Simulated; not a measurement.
**YIr2Si2 (ThCr2Si2-type structure)**

Computed with an electronic-structure code (plane waves, PAW, 420 eV cutoff): PBE, scalar-relativistic, no spin polarisation, Γ-centred 10×10×10 mesh, 0.05 eV Gaussian smearing; PAW files: the program's generated set soft_2.

```cif
data_structure
_symmetry_space_group_name_H-M 'I4/mmm'
_symmetry_Int_Tables_number 139
_cell_length_a 4.0808
_cell_length_b 4.0808
_cell_length_c 9.9750
_cell_angle_alpha 90.000
_cell_angle_beta 90.000
_cell_angle_gamma 90.000
_cell_volume 166.12
loop_
_atom_site_label
_atom_site_type_symbol
_atom_site_symmetry_multiplicity
_atom_site_Wyckoff_symbol
_atom_site_fract_x
_atom_site_fract_y
_atom_site_fract_z
_atom_site_occupancy
Y1 Y 2 a 0.00000 0.00000 0.00000 1
Ir1 Ir 4 d 0.00000 0.50000 0.25000 1
Si1 Si 4 e 0.00000 0.00000 0.37840 1
```

The compound is reported in the structure type of the start.

The cell above was scaled in volume, and shape and atoms were relaxed at each volume within its symmetry. Energies are counted from the cell above.

The cell is relaxed to zero pressure at this level.

```
V (Å³/atom)  ΔE (meV/atom)  P from the stress (GPa)
     15.698          30.91                    11.39
     15.947          15.92                     7.93
     16.279           3.86                     3.75
     16.612           0.00                     0.02
     16.944           3.44                    -3.28
     17.276          13.31                    -6.19
     17.774          38.57                    -9.96
     18.273          74.50                   -13.04
```

Problem. Do the energies and the pressures agree? Compare −ΔE/ΔV between neighbouring points (1 meV/Å³ = 0.1602 GPa) with the mean of their pressures.

Solution. 
```tsv
interval (Å³/atom)	−ΔE/ΔV (GPa)	mean P (GPa)
15.70 to 15.95	9.6	9.7
15.95 to 16.28	5.8	5.8
16.28 to 16.61	1.9	1.9
16.61 to 16.94	-1.7	-1.6
16.94 to 17.28	-4.8	-4.7
17.28 to 17.77	-8.1	-8.1
17.77 to 18.27	-11.6	-11.5
```
They differ by 0.06 GPa at most.

Problem. What do the two routes give for V0, B0 and B0′?

Solution. A third-order Birch–Murnaghan fit of the energies: V0 = 16.61 Å³/atom, B0 = 175 GPa, B0′ = 5.1. A polynomial of P in ln V, with B = −dP/d ln V at P = 0: V0 = 16.61 Å³/atom, B0 = 175 GPa, B0′ = 5.0.

B0·V0 = 174.7 GPa × 16.61 Å³ = 18.12 eV/atom sets the scale: near the minimum ΔE ≈ ½ B0 V0 x², with x = V/V0 − 1, and a pressure of 1.7 GPa squeezes the volume by about 1 %. At the ends of the curve: x = −5.5 % predicts 27.6 meV/atom and the run gives 30.9; x = +10.0 % predicts 90.3 meV/atom and the run gives 74.5. The lopsidedness is anharmonic: atoms resist being pushed together more than being pulled apart.

These numbers lack spin–orbit coupling. The cell is a metal with an odd number of electrons, and spin polarisation wasn't tried.

Wall time of the runs with 5 atoms in the input, where recorded: PBE fixed-volume relaxation (7 runs), 21 to 24 s each; PBE single point, 31 s. They ran on 4 threads of Arm Neoverse V2. Launch command: `dft run input.yaml --threads 4 --pin off --max-ram 7168MiB --backend cpu --events-out ev --progress --plain --runs-dir out`. The times give a sense of scale, and aren't a controlled comparison. The hosts were shared, so the times are rough. The program was a development build.
